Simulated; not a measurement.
Crystal: PtS.

```xyz
2
Lattice="0.0000 2.6676 2.6676 2.6676 0.0000 2.6676 2.6676 2.6676 0.0000" Properties=species:S:1:pos:R:3 pbc="T T T"
Pt    2.6676    2.6676    2.6676
S     0.0000    0.0000    0.0000
```

The cell comes from a database or a generator and needn't be the stable form of this composition.

- Program: an electronic-structure code
- Task: relaxation of cell and atoms
- Functional: PBE
- Potentials or basis: built-in PAW
- Cutoff: 420 eV (not typed: the program's choice for these potentials)
- k mesh: 9 × 9 × 9
- Occupations: fermi-dirac, width 0.05 eV
- Spin: no spin polarisation

At the start: volume 18.98 Å³/atom.

Question: Where does the relaxation end?

Answer: It ends after 5 steps and the volume is 16.12 Å³/atom (-15.1 %); space group Fm-3m (No. 225, to 0.05 Å).

The path:
```csv
step,energy change (eV),largest force (eV/Å),volume (Å³)
1,0.0000,0.0000,37.96
2,-0.3388,0.0000,32.68
3,-0.3412,0.0000,32.07
4,-0.3416,0.0000,32.24
5,-0.3402,0.0000,32.24
```

Final structure:
```
CELL_PARAMETERS angstrom
0.00000 2.52617 2.52617
2.52617 0.00000 2.52617
2.52617 2.52617 0.00000
ATOMIC_POSITIONS crystal
Pt 0.50000 0.50000 0.50000
S 0.00000 0.00000 0.00000
```

Caveat: the volume moved by over 15 %; the plane-wave basis is chosen anew once the cell has moved, so the energies of steps on either side of that aren't comparable.

Run time: the PBE cell relaxation behind this (2 atoms in its input) took 4.1 s of wall time on 2 threads of AMD EPYC 7R43 (Zen 3), with a peak memory of 0.36 GiB. Launch command: `dft run input.yaml --threads 2 --pin off --max-ram 5632MiB --backend cpu --events-out ev --progress --plain --runs-dir out`. The host was shared with other jobs. The program was a development build.
